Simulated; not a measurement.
A series in volume ratio on ThS

All results are calculated. Plane-wave density functional theory, PAW datasets, Gaussian smearing 0.05 eV: equation of state, the given cell scaled in volume with shape and atoms relaxed at each volume.

The cell before it is scaled or strained:
```
ThS
1.0
      1.9991     1.1542     3.2614
     -1.9991     1.1542     3.2614
      0.0000    -2.3083     3.2614
Th S
1 1
Direct
  0.50000 0.50000 0.50000
  0.00000 0.00000 0.00000
```

Settings of every row: paw set soft_2; functional PBEsol; spin treatment none; moment partition spheres; spin axis none; wave cutoff 420 eV; k mesh 10x10x10; symmetry use detected.

Atom hubbard u: 0 on all atoms.

Limits: the cell comes from a prototype or a list of computed structures and needn't be the stable phase.

```csv
row,volume ratio,V (Å³/atom),pressure (GPa),energy above given cell (meV per atom)
1,0.96,21.672,5.867,15.93
2,0.98,22.124,?,?
3,1,22.575,0,0
4,1.02,23.027,-2.485,3.57
5,1.04,23.478,-4.709,13.78
```

Question: what pressure and energy above given cell should row 2 give?

Worked fit of pressure. Take u = (V_r/V)^(2/3) − 1 with V_r = 22.801 Å³ an atom, which is twice the finite (Eulerian) strain; such expansions in the strain, on which the Birch-Murnaghan equation of state is built, carry the rest volume and the bulk modulus. The shown rows have u = 0.03444, 0.00666, -0.00655, -0.01932. Least squares give pressure = −1.2774 + 188.311 × u + 555.34 × u² GPa; a straight line predicts inner rows, each left out in turn, worse (root mean square 0.25 against 0.004 GPa). The rows lie off it by 0.000, -0.001, 0.002, -0.001. The pressure vanishes at u = 0.0067, or V = 22.58 Å³ an atom, and there the bulk modulus with shape and atoms relaxed is B = −V dP/dV = (2/3)(1 + u) dP/du = 131 GPa. The withheld row has u = 0.0203, so the fit gives −1.2774 + 188.311 × (0.0203) + 555.34 × (0.0203)² = 2.774 GPa.

The calculation gave 2.773 GPa. The fit lies 0.001 GPa (0.0095 % of the column's range) above it, one unit of the last digit.

Worked fit of energy above given cell. Take u = (V_r/V)^(2/3) − 1 with V_r = 22.801 Å³ an atom, which is twice the finite (Eulerian) strain; such expansions in the strain, on which the Birch-Murnaghan equation of state is built, carry the rest volume and the bulk modulus. The shown rows have u = 0.03444, 0.00666, -0.00655, -0.01932. Least squares give energy above given cell = 0.902 − 270.42 × u + 20519.9 × u² meV per atom; a straight line predicts inner rows, each left out in turn, worse (root mean square 9.1 against 0.033 meV per atom). The rows lie off it by 0.00, -0.01, 0.02, -0.01. Its lowest point lies at u = 0.0066, or V = 22.58 Å³ an atom, and the curvature there gives the bulk modulus with shape and atoms relaxed, B = (4/9)(1 + u)² E″(u)/V = 131 GPa. The withheld row has u = 0.0203, so the fit gives 0.902 − 270.42 × (0.0203) + 20519.9 × (0.0203)² = 3.87 meV per atom.

The calculation gave 3.84 meV per atom. The fit lies 0.03 meV per atom (0.19 % of the column's range) above it; its largest miss of a shown row is 0.02 meV per atom.

Wall-clock times with 2 atoms in the input, where recorded: PBEsol fixed-volume relaxation (4 runs), 7.9 to 10 s each; PBEsol single point, 14 s. They ran on 4 threads (processor not recorded). The times give a sense of scale, and aren't a controlled comparison. The program was a development build.
